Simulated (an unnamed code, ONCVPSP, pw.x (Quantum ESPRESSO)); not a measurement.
## From atom to crystal: ONCV potential for carbon (C)

ONCVPSP 4.0.1.1 (patched build) input, shortened (lines: element, Z, core and valence counts, functional; n l f; lmax; l rc ep ncon nbas qcut; lloc lpopt rc5 dvloc0; l nproj debl; icmod fcfact rcfact), PBE, scalar-relativistic:

```
  C 6.00    1    2        4      upf
    1    0    2.00
    2    0    2.00
    2    1    2.00
    1
    0    0.95    0.00    4    9    8.20
    1    3.05    0.00    5    8    4.10
    4    5    0.75    1.00
    0    2    2.80
    1    3    0.30
    3    3.75    1.45
```

Atomic tests: cutoffs needed: 21 Ha and 27 Ha (the cutoffs (Ha) at which the residual kinetic energy of the hardest occupied pseudo-wave falls to 1 and 0.1 mHa per electron); ghost test: no bound ghost flagged; no localised positive-energy state flagged; largest excitation error: +2408 meV (all-electron minus pseudo) for 2s1 2p0, out of 4 test configurations.

Crystal test: bcc C in pw.x 7.5, no spin, 18³ k-points, Fermi–Dirac smearing 0.01 Ry, cutoffs 65/260 Ry. The lattice is a test structure that the element need not adopt, and mesh and smearing are coarse.

pw.x input:

```
&control
  calculation='scf', prefix='x', pseudo_dir='./', outdir='./tmp', tstress=.true., disk_io='none'
/
&system
  ibrav=0, nat=1, ntyp=1, ecutwfc=65, ecutrho=260, nbnd=9,
  occupations='smearing', smearing='fd', degauss=0.01
/
&electrons
  conv_thr=1e-09, mixing_beta=0.4, electron_maxstep=70
/
ATOMIC_SPECIES
C 1.0 C.UPF
CELL_PARAMETERS angstrom
  -1.17891406 1.17891406 1.17891406
  1.17891406 -1.17891406 1.17891406
  1.17891406 1.17891406 -1.17891406
ATOMIC_POSITIONS crystal
C 0.0000 0.0000 0.0000
K_POINTS automatic
18 18 18 0 0 0
```

```bash
pw.x < C.scf.in > C.scf.out
```

Q: How does the run end?

A: It converges; the pressure is -12.56 GPa against 4.10 GPa from all-electron LAPW. The largest radius (3.05 bohr) exceeds half the bond length (1.93 bohr), so the spheres overlap, which is one possible source of error among others. This is a poor potential for the solid. The log shows:

```
Message from routine setup:
     using ibrav=0 with symmetry is DISCOURAGED, use correct ibrav instead
     lattice parameter (alat)  =       3.8587  a.u.
     unit-cell volume          =      44.2286 (a.u.)^3
     number of electrons       =         4.00
     number of Kohn-Sham states=            9
     kinetic-energy cutoff     =      65.0000  Ry
     charge density cutoff     =     260.0000  Ry
     scf convergence threshold =      1.0E-09
     Exchange-correlation= PBE
     number of k points=   195  Fermi-Dirac smearing, width (Ry)=  0.0100
     iteration #  1     ecut=    65.00 Ry     beta= 0.40
     total energy              =     -11.20948612 Ry
     estimated scf accuracy    <       0.00240438 Ry
     iteration #  2     ecut=    65.00 Ry     beta= 0.40
     total energy              =     -11.20950017 Ry
     estimated scf accuracy    <       0.00076138 Ry
     iteration #  3     ecut=    65.00 Ry     beta= 0.40
     total energy              =     -11.20954757 Ry
     estimated scf accuracy    <       0.00000757 Ry
     iteration #  4     ecut=    65.00 Ry     beta= 0.40
     total energy              =     -11.20954817 Ry
     estimated scf accuracy    <       0.00000005 Ry
     iteration #  5     ecut=    65.00 Ry     beta= 0.40
     the Fermi energy is    12.2056 ev
!    total energy              =     -11.20954819 Ry
     estimated scf accuracy    <          3.4E-10 Ry
     smearing contrib. (-TS)   =      -0.00156894 Ry
     The total energy is F=E-TS. E is the sum of the following terms:
     one-electron contribution =       5.28262157 Ry
     hartree contribution      =       0.19508763 Ry
     xc contribution           =      -3.61739469 Ry
     ewald contribution        =     -13.06829376 Ry
     convergence has been achieved in   5 iterations
          total   stress  (Ry/bohr**3)                   (kbar)     P=     -125.61
     Message from routine punch:
     Nothing written, as per user request (disk_io='none')
```

Run time: one of the runs behind this, made with ONCVPSP, took 2.9 s on one thread of Arm Neoverse V2. Launch command: `oncvpsp.x < C.dat > C.out`. The machine was shared with other jobs.
